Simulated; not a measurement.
Level of theory: DFT PBE, scalar-relativistic, plane waves, PAW. All cells share a 420 eV cutoff and Γ-centred k meshes spaced about 0.3 Å⁻¹ or finer (0.25 for metals, 2π included). No spin polarisation.

Relaxed structures of LaAg4O2, with energies over the first row. Coordination counts Ag or La atoms around O (for each partner element, those within 1.25 times its shortest distance or 1.15 times the sum of covalent radii, where it is the nearest in units of that sum or under 1.3; a plus sign parts groups by distance over the sum of covalent radii).

```tsv
#	form	sites	V (Å³/atom)	coordination	ΔE (meV/atom)
1	C2/m	La 2c; Ag 8j; O 4f	19.4	O 2+4	0
2	P-4m2	La 1c; Ag 2g, 1b, 1a; O 2g	20.7	O 2	30
```

A further structure, relaxed alike:

```
La Ag O
1.0
     1.82528    1.05382   11.13955
    -1.82528    1.05382   11.13955
     0.00000   -2.10765   11.13955
La Ag O
1 4 2
Direct
  0.00000 0.00000 0.00000
  0.13971 0.13971 0.13971
  0.86029 0.86029 0.86029
  0.41818 0.41818 0.41818
  0.58182 0.58182 0.58182
  0.29777 0.29777 0.29777
  0.70223 0.70223 0.70223
```

**Question.** Where does it fall in the ranking, and at what energy?

**Answer.** It is the lowest, 232 meV/atom below row 1, with space group R-3m (No. 166) and 18.4 Å³/atom. Counting Ag or La atoms around O, this cell has O 3+3 and row 1 has O 2+4. La is surrounded by 6 O at 2.42 Å, 6 Ag at 3.53 Å and 6 La at 3.65 Å; around Ag on its first site lie 6 Ag at 2.77–2.79 Å; Ag on its second site is surrounded by 3 O at 2.67 Å, 3 Ag at 2.79 Å and 3 La at 3.53 Å; O has 3 La at 2.42 Å and 3 Ag at 2.67 Å.

For metals, differences of a few meV/atom aren't resolved. In R-3m, C2/m, P-4m2 an odd number of electrons in the primitive cell allows no gap without spin; a larger cell or a magnetic state could open one. Trial moments fell under 0.15 μB along the way in R-3m, C2/m and P-4m2; another start might hold them. Cells relaxed within their symmetry can be saddle points. Some types were kept out of the candidates beforehand, so the set may lack a known form.

Wall-clock times with 7 atoms in the input, where recorded: PBE single point (6 runs), 26 to 52 s each; PBE cell relaxation (3 runs), 4.5 to 8.5 min each. They ran on one thread of AMD EPYC 7R43 (Zen 3). Launch command: `dft run input.yaml --threads 1 --pin off --max-ram 2560MiB --backend cpu --events-out ev --progress --plain --runs-dir out`. Each time covers all that its run computed. The hosts were shared, so the times are rough. The program was a development build.
